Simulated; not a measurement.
Density of states of a MnAlFeCo cell (elements on a fcc lattice, relaxed), per eV and atom, broadened by Gaussian smearing of width 0.1 eV and averaged over bins of 0.4 eV, from 8 eV under the Fermi level at most up to where the solved bands end.

These are results of an electronic-structure code, DFT PBE, scalar-relativistic, plane waves, PAW, not measurements.

Cutoff 420 eV; k points 3×3×4 on the computed 20-atom cell (Γ-centred); Gaussian smearing, width 0.10 eV; collinear spin from starting moments 0 0 0 0 0 4 -4 -4 4 4 4 4 4 4 4 3 3 3 3 3 μB.

```yaml
crystal:
  lattice:
    - [-5.39118, 3.71453, 1.80918]
    - [5.35217, 3.65565, -1.80846]
    - [-1.76110, -3.67588, -5.39695]
  atoms:
    - { symbol: Al, position: [0.14042, 0.02910, 0.69000] }
    - { symbol: Al, position: [0.19042, 0.40421, 0.58442] }
    - { symbol: Al, position: [0.60085, 0.17793, 0.79806] }
    - { symbol: Al, position: [0.65850, 0.55458, 0.69591] }
    - { symbol: Al, position: [0.51587, 0.52451, 0.03724] }
    - { symbol: Mn, position: [0.05283, 0.35035, 0.90597] }
    - { symbol: Mn, position: [0.11039, 0.69715, 0.81414] }
    - { symbol: Mn, position: [0.68984, 0.88537, 0.57058] }
    - { symbol: Mn, position: [0.39335, 0.82035, 0.20503] }
    - { symbol: Mn, position: [0.73777, 0.24504, 0.47747] }
    - { symbol: Fe, position: [0.30145, 0.10833, 0.39934] }
    - { symbol: Fe, position: [0.34313, 0.44813, 0.29939] }
    - { symbol: Fe, position: [0.00054, 0.99596, 0.00747] }
    - { symbol: Fe, position: [0.85466, 0.96320, 0.30127] }
    - { symbol: Fe, position: [0.95231, 0.65507, 0.11037] }
    - { symbol: Co, position: [0.55104, 0.84115, 0.90211] }
    - { symbol: Co, position: [0.24179, 0.74237, 0.48120] }
    - { symbol: Co, position: [0.81024, 0.59742, 0.40584] }
    - { symbol: Co, position: [0.44837, 0.15321, 0.09938] }
    - { symbol: Co, position: [0.89268, 0.29869, 0.19417] }
```

| E − E_F (eV) | total | Co 3d | Fe 3d | Mn 3d | Al 3p |
| --- | --- | --- | --- | --- | --- |
| -7.85 | 0.179 | 0.002 | 0.003 | 0.002 | 0.050 |
| -7.45 | 0.119 | 0.002 | 0.003 | 0.002 | 0.035 |
| -7.05 | 0.101 | 0.002 | 0.003 | 0.003 | 0.031 |
| -6.65 | 0.248 | 0.009 | 0.010 | 0.010 | 0.065 |
| -6.25 | 0.157 | 0.006 | 0.008 | 0.008 | 0.045 |
| -5.85 | 0.179 | 0.008 | 0.010 | 0.010 | 0.059 |
| -5.45 | 0.228 | 0.016 | 0.020 | 0.020 | 0.063 |
| -5.05 | 0.325 | 0.032 | 0.040 | 0.038 | 0.086 |
| -4.65 | 0.471 | 0.064 | 0.078 | 0.071 | 0.111 |
| -4.25 | 0.637 | 0.111 | 0.148 | 0.135 | 0.105 |
| -3.85 | 0.785 | 0.164 | 0.222 | 0.187 | 0.084 |
| -3.45 | 1.096 | 0.284 | 0.312 | 0.296 | 0.083 |
| -3.05 | 1.271 | 0.362 | 0.342 | 0.373 | 0.089 |
| -2.65 | 1.471 | 0.471 | 0.403 | 0.387 | 0.106 |
| -2.25 | 1.526 | 0.503 | 0.477 | 0.345 | 0.106 |
| -1.85 | 1.693 | 0.601 | 0.521 | 0.366 | 0.103 |
| -1.45 | 1.640 | 0.620 | 0.474 | 0.370 | 0.084 |
| -1.05 | 1.581 | 0.651 | 0.421 | 0.371 | 0.059 |
| -0.65 | 1.525 | 0.599 | 0.424 | 0.373 | 0.051 |
| -0.25 | 1.232 | 0.427 | 0.390 | 0.299 | 0.047 |
| 0.15 | 1.104 | 0.329 | 0.377 | 0.285 | 0.046 |
| 0.55 | 1.112 | 0.261 | 0.328 | 0.391 | 0.057 |
| 0.95 | 1.115 | 0.198 | 0.319 | 0.470 | 0.051 |
| 1.35 | 1.020 | 0.130 | 0.291 | 0.452 | 0.059 |
| 1.75 | 0.690 | 0.068 | 0.172 | 0.294 | 0.067 |
| 2.15 | 0.484 | 0.046 | 0.088 | 0.168 | 0.078 |
| 2.55 | 0.410 | 0.038 | 0.062 | 0.106 | 0.089 |
| 2.95 | 0.348 | 0.029 | 0.045 | 0.069 | 0.085 |
| 3.35 | 0.258 | 0.019 | 0.028 | 0.041 | 0.066 |
| 3.75 | 0.220 | 0.015 | 0.019 | 0.028 | 0.058 |
| 4.15 | 0.267 | 0.016 | 0.019 | 0.026 | 0.064 |
| 4.55 | 0.301 | 0.017 | 0.019 | 0.027 | 0.065 |
| 4.95 | 0.293 | 0.014 | 0.017 | 0.024 | 0.061 |
| 5.35 | 0.326 | 0.014 | 0.015 | 0.022 | 0.080 |
| 5.75 | 0.359 | 0.013 | 0.016 | 0.022 | 0.090 |

The columns after the total are the largest Löwdin projections on the valence shells of the potentials, so they needn't add up, and the weight of a shell that a potential lacks goes to other orbitals. The cell has no gap on the mesh.

The relaxation stopped before its thresholds.

The k mesh is coarse.

Cost: 2 runs of about 64 core-minutes in all (earlier runs that led there not counted), on Arm Neoverse V2 (shared hosts).